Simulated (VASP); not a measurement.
Input of a VASP 6.6.1 run:

Contents of INCAR:

```
PREC = Accurate
ENCUT = 520
EDIFF = 1E-6
ISMEAR = 0
SIGMA = 0.03
LREAL = False
LASPH = True
NELM = 100
ALGO = Fast
ISIF = 2
LWAVE = False
LCHARG = True
LDIPOL = True
IDIPOL = 3
DIPOL = 0.5 0.5 0.500
GGA = PE
LELF = True
LVHAR = True
LVACPOTAV = True
NBANDS = 66
```

KPOINTS

```
regular mesh
0
Gamma
  6 4 1
```

Contents of POSCAR:

```
CdSe
1.0
    4.3813268040      0.0000000000      0.0000000000
    0.0000000000      6.1961317375      0.0000000000
    0.0000000000      0.0000000000     24.9533388489
Cd Se
6 6
Direct
    0.0000000000      0.0543893365      0.3019585200
    0.5000000000      0.4838409381      0.3624392203
    0.0000000000     -0.0132133003      0.4595458828
    0.5000000000      0.4867872988      0.5404540784
    0.0000000000     -0.0161577929      0.6375607680
    0.5000000000      0.5543907737      0.6980414632
    0.5000000000      0.2527715961      0.2729548339
    0.0000000000      0.7340738086      0.3709198311
    0.5000000000      0.2381345234      0.4533506312
    0.0000000000      0.7381349182      0.5466493868
    0.5000000000      0.2340750500      0.6290802231
    0.0000000000      0.7527728499      0.7270451613
```

Potentials or basis: VASP PAW PBE potentials, release 64 (Cd, Se).

Launch:

```console
$ cat potpaw_PBE.64/Cd/POTCAR potpaw_PBE.64/Se/POTCAR > POTCAR
$ mpirun -np 1 vasp_std > vasp.out
```

(1) What does it give for the ionisation potential of the upper face?

(2) What does it give for the band gap on the k mesh?

(3) Predict the largest force.

## Answers

(1) 5.70 eV.

(2) 1.12 eV, direct.

(3) 0.044 eV/Å.

Time and hardware: the PBE single point behind this (12 atoms in its input) took 14 min of wall time on one MPI rank of Intel Xeon Platinum 8259CL (Skylake/Cascade Lake). The host was shared with other jobs.
